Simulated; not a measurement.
Method: DFT PBE, scalar-relativistic, plane waves, PAW, and for the lanthanide a 4f-in-core norm-conserving potential. Cutoff 690 eV, Γ-centred meshes of about 0.25 Å⁻¹ or finer for metals and 0.3 Å⁻¹ for insulators (2π included), Gaussian smearing. No spin polarisation.

All energies are static (0 K, no zero-point motion).

Two forms of CaTb2F2 were relaxed alike.

1. Space group I4/mmm (No. 139), tetragonal, a = 3.562 Å, c = 17.259 Å. Ca has 2 F at 2.28 Å, 4 Ca at 3.56 Å and 8 Tb at 3.95 Å; Tb is surrounded by 4 F at 2.63 Å, 1 F at 3.30 Å, 8 Tb at 3.56–3.57 Å and 4 Ca at 3.95 Å; around F lie 1 Ca at 2.28 Å and 4 Tb at 2.63 Å.

2. Space group P6_3/mmc (No. 194), hexagonal, a = 3.907 Å, c = 20.588 Å. Ca is surrounded by 6 Ca at 3.91 Å, 6 Tb at 4.06 Å and 6 F at 4.11 Å; Tb is surrounded by 3 F at 2.26 Å, 1 Tb at 3.54 Å, 6 Tb at 3.91 Å and 3 Ca at 4.06 Å; F has 3 Tb at 2.26 Å, 1 F at 3.42 Å, 6 F at 3.91 Å and 3 Ca at 4.11 Å.

Question: Which form is favoured at zero pressure, and by what margin per atom?

Answer: Cell 1 is lower, by 31 meV/atom. Cell 1 has space group I4/mmm (No. 139), 21.9 Å³/atom and no gap on its mesh; cell 2 has space group P6_3/mmc (No. 194), 27.2 Å³/atom and no gap. Counting F atoms around Ca and Tb (those within 1.25 times the shortest such distance or 1.15 times the sum of covalent radii, 1.27 where that leaves under three; the shortest distance is added where it exceeds 1.18 times the sum of covalent radii), cell 1 has Ca 2, Tb 4 and cell 2 has Ca 6 from 4.1 Å, Tb 3. The denser one is the lower, and pressure would at first widen the difference. Both come from trial cells of a structure search, whose lowest cell (I4_1/amd, 26.0 Å³/atom) lies 76 meV/atom below the lower of the two.

The zero gap of I4/mmm may come from the functional, which often closes small gaps, or the cell may be a true semimetal. Cells relaxed within their symmetry can be saddle points. Some types were kept out of the candidates beforehand, so the set may lack a known form.

The lanthanide is trivalent by construction, without f bands, f moments or other valences.

Run times: 3 of the runs behind this (PBE cell relaxation; inputs of 5 to 10 atoms) took 11 to 20 min of wall time each, on one thread of Arm Neoverse N1. Launch command: `dft run input.yaml --threads 1 --pin off --max-ram 2816MiB --backend cpu --events-out ev --progress --plain --runs-dir out`. The hosts were shared, and the program was a development build.
